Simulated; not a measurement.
The calculation used DFT PBE, scalar-relativistic, plane waves, PAW. Cutoff 420 eV, Γ-centred meshes of about 0.25 Å⁻¹ or finer for metals and 0.3 Å⁻¹ for insulators (2π included), Gaussian smearing. No spin polarisation.

Temperature and zero-point effects are left out.

Two forms of TiMo were relaxed alike.

A.

```
CELL_PARAMETERS angstrom
0.00000 3.17584 3.17584
3.17584 0.00000 3.17584
3.17584 3.17584 0.00000
ATOMIC_POSITIONS crystal
Ti 0.00000 0.00000 0.00000
Ti 0.25000 0.25000 0.25000
Mo 0.50000 0.50000 0.50000
Mo 0.75000 0.75000 0.75000
```

B.

```
CELL_PARAMETERS angstrom
3.16501 0.00000 0.00000
0.00000 3.16501 0.00000
0.00000 0.00000 3.16501
ATOMIC_POSITIONS crystal
Ti 0.00000 0.00000 0.00000
Mo 0.50000 0.50000 0.50000
```

Problem. Which form is favoured at zero pressure, and by what margin per atom?

Solution. A is lower, by 34 meV/atom. A has the NaTl (B32) type, space group Fd-3m (No. 227), 16.0 Å³/atom and no gap on its mesh; B has the caesium chloride type, space group Pm-3m (No. 221), 15.9 Å³/atom and no gap. In A, around Ti lie 4 Mo at 2.75 Å, 4 Ti at 2.75 Å and 6 Mo at 3.18 Å; Mo is surrounded by 4 Mo at 2.75 Å, 4 Ti at 2.75 Å and 6 Ti at 3.18 Å. In B, Ti has 8 Mo at 2.74 Å and 6 Ti at 3.17 Å; Mo has 8 Ti at 2.74 Å and 6 Mo at 3.17 Å. Both come from trial cells of a structure search, whose lowest cell (Cmmm, 16.0 Å³/atom) lies 13 meV/atom below the lower of the two.

Trial moments fell under 0.15 μB along the way in Fd-3m and Pm-3m; another start might hold them. Cells relaxed within their symmetry can be saddle points. Some candidate types were left out of the draw beforehand, so a known form may be missing.

Wall times with 2 to 4 atoms in the input, where recorded: PBE single point (2 runs), 3.8 to 12 s each; PBE cell relaxation (3 runs), 18 s to 2 min each. They ran on one thread of Arm Neoverse V1. Launch command: `dft run input.yaml --threads 1 --pin off --max-ram 2560MiB --backend cpu --events-out ev --progress --plain --runs-dir out`. This isn't a like-for-like benchmark. The hosts were shared, and the program was a development build.
